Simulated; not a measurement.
Computed with DFT PBE, scalar-relativistic, plane waves, PAW. Cutoff 420 eV, Γ-centred meshes of about 0.25 Å⁻¹ or finer for metals and 0.3 Å⁻¹ for insulators (2π included), Gaussian smearing. Collinear spin where magnetic atoms keep a moment.

These are static total energies at zero pressure.

Two forms of Gd₂ZrN₃ were relaxed alike.

A. (ferromagnetic moments up to 6.8 μB)

```xyz
6
Lattice="-1.6977 2.4192 5.1596 1.6977 -2.4192 5.1596 1.6977 2.4192 -5.1596" Properties=species:S:1:pos:R:3 pbc="T T T"
Gd    0.0000    0.0000    6.8783
Gd    0.0000    0.0000    3.4409
Zr    0.0000    0.0000    0.0000
N     0.0000    2.4192    0.0000
N     0.0000    2.4192    3.5944
N     1.6977    0.0000    1.5652
```

B. (ferromagnetic moments up to 6.8 μB)

```xyz
6
Lattice="3.4021 0.0000 0.0000 -1.7011 2.9463 0.0000 0.0000 0.0000 8.4549" Properties=species:S:1:pos:R:3 pbc="T T T"
Gd    1.7011    0.9821    5.6704
Gd    0.0000    1.9642    2.7845
Zr    0.0000    0.0000    0.0000
N     0.0000    1.9642    7.2130
N     1.7011    0.9821    1.2418
N     0.0000    0.0000    4.2274
```

Question: Which would you expect to be lower, and how large is the difference?

Answer: B is lower, by 12 meV/atom. A has Gd and Zr ordered on rock salt sites, space group Immm (No. 71), 14.1 Å³/atom and no gap on its mesh; B has Gd and Zr ordered on rock salt sites, space group P-3m1 (No. 164), 14.1 Å³/atom and no gap. In A, around Gd lie 6 N at 2.42–2.53 Å, 7 Gd at 3.40–3.44 Å and 5 Zr at 3.42–3.44 Å; around Zr lie 6 N at 2.31–2.42 Å, 2 Zr at 3.40 Å and 10 Gd at 3.42–3.44 Å; around N on a site of symmetry mmm lie 4 Gd at 2.42 Å and 2 Zr at 2.42 Å; 1 more site not described. In B, Gd is surrounded by 6 N at 2.44–2.50 Å, 9 Gd at 3.40–3.49 Å and 3 Zr at 3.41 Å; Zr is surrounded by 6 N at 2.32 Å, 6 Zr at 3.40 Å and 6 Gd at 3.41 Å; N on a site of symmetry 3m has 3 Zr at 2.32 Å and 3 Gd at 2.50 Å; 1 more site not described. Both come from trial cells of a structure search.

For metals, differences of a few meV/atom aren't resolved. The 4f shell of Gd is treated without a Hubbard U, which places its levels poorly. The magnetic state reached may not be the lowest. With atoms moved at random, B came back. A had no clear such test and can be a saddle point. Some types were kept out of the candidates beforehand, so the set may lack a known form.

Wall times, where recorded: PBE cell relaxation (2 runs, 6 atoms), 60 s to 4.7 min each on one thread; PBE phonon run, 13 min on 3 threads. They ran on AMD EPYC 9R45 (Zen 5). Launch command of the longest: `dft run input.yaml --threads 3 --pin off --max-ram 7680MiB --backend cpu --events-out ev --progress --plain --runs-dir out`. The times give a sense of scale, and aren't a controlled comparison. The hosts were shared, and the program was a development build.
